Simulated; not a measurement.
## LiF: the change of phonon entropy and phonon heat capacity with temperature

Results calculated with an electronic-structure code, not measured. Harmonic vibrational free energy, entropy and heat capacity at constant volume, per atom, from the force constants of a q mesh, imaginary modes left out; plane waves with PAW datasets, Gamma-centred k mesh.

Structure of every row (space group I-42m, No. 121):
```
LiF
1.0
     -2.9725     2.9725     3.8963
      2.9725    -2.9725     3.8963
      2.9725     2.9725    -3.8963
Li F
5 5
Direct
  0.17380 0.44640 0.00000
  0.55360 0.55360 0.72740
  0.00000 0.00000 0.00000
  0.82620 0.82620 0.27260
  0.44640 0.17380 0.00000
  0.33112 0.33112 0.30191
  0.97079 0.66888 0.00000
  0.66888 0.97079 0.00000
  0.02921 0.02921 0.69809
  0.50000 0.50000 0.00000
```

Settings of every row: functional PBE; dispersion none; spin none; wave cutoff 420 eV; k mesh 6x6x6; occupations fixed; smearing width 0 eV; pressure 0 GPa; phonon method linear response; q mesh 2x2x2.

Limits: coarse q mesh; phonon interpolation lacks quadrupole term; the cell comes from a prototype or a list of computed structures and needn't be the stable phase.

```csv
row,temperature (K),phonon entropy (kB/atom),phonon heat capacity (kB/atom),phonon free energy (meV/atom)
1,200,1.7,1.971,47.2
2,300,2.594,2.413,28.6
3,400,3.322,2.633,3
4,500,3.923,2.752,-28.3
5,600,4.431,2.822,-64.4
6,700,4.87,2.867,-104.5
7,800,5.255,2.897,-148.2
8,900,?,?,?
9,1000,5.906,2.933,-244.5
```

Question: what phonon entropy and phonon heat capacity should row 8 give?

Worked fit of phonon entropy. Entropy rises as the heat capacity times the change of ln T, so take t = ln(T / 300 K). The shown rows have t = -0.4055, 0, 0.2877, 0.5108, 0.6931, 0.8473, 0.9808, 1.204. Least squares give phonon entropy = 2.6162 + 2.40575 × t + 0.28271 × t² kB/atom; a straight line predicts inner rows, each left out in turn, worse (root mean square 0.062 against 0.017 kB/atom). The rows lie off it by 0.013, -0.022, -0.010, 0.004, 0.012, 0.012, 0.007, -0.017 (root mean square 0.013 kB/atom), a smooth pattern that one more power would take up: the form is only approximate. The slope at t = 0, 2.41 kB/atom, estimates the heat capacity at 300 K. The withheld row has t = 1.0986, so the fit gives 2.6162 + 2.40575 × (1.0986) + 0.28271 × (1.0986)² = 5.600 kB/atom.

The calculation gave 5.598 kB/atom. The fit lies 0.002 kB/atom (0.048 % of the column's range) above it; its largest miss of a shown row is 0.022 kB/atom.

Worked fit of phonon heat capacity. At high temperature a harmonic heat capacity falls short of its limit by a term in 1/T², so take t = (100 K / T)². The shown rows have t = 0.25, 0.11111, 0.0625, 0.04, 0.02778, 0.02041, 0.01562, 0.01. Least squares give phonon heat capacity = 2.9894 − 6.1646 × t + 8.374 × t² kB/atom; a straight line predicts inner rows, each left out in turn, worse (root mean square 0.046 against 0.0069 kB/atom). The rows lie off it by -0.001, 0.005, -0.004, -0.004, -0.003, 0.000, 0.002, 0.004 (root mean square 0.0033 kB/atom), a smooth pattern that one more power would take up: the form is only approximate. The constant, 2.9894 kB/atom, is to be held against the harmonic limit of 3 k_B an atom. The withheld row has t = 0.01235, so the fit gives 2.9894 − 6.1646 × (0.01235) + 8.374 × (0.01235)² = 2.915 kB/atom.

The calculation gave 2.918 kB/atom. The fit lies 0.003 kB/atom (0.31 % of the column's range) below it; its largest miss of a shown row is 0.005 kB/atom.

The other values of row 8: phonon free energy -194.9 meV/atom.

The PBE phonon run behind this took 13 min of wall time on 4 threads of Intel Xeon Platinum 8259CL (Skylake/Cascade Lake), with a peak memory of 2.2 GiB. Command: `dft run input.yaml --threads 4 --pin off --max-ram 8192MiB --backend cpu --events-out ev --progress --plain --runs-dir out`. The host was shared, so the time is rough. The program was a development build.
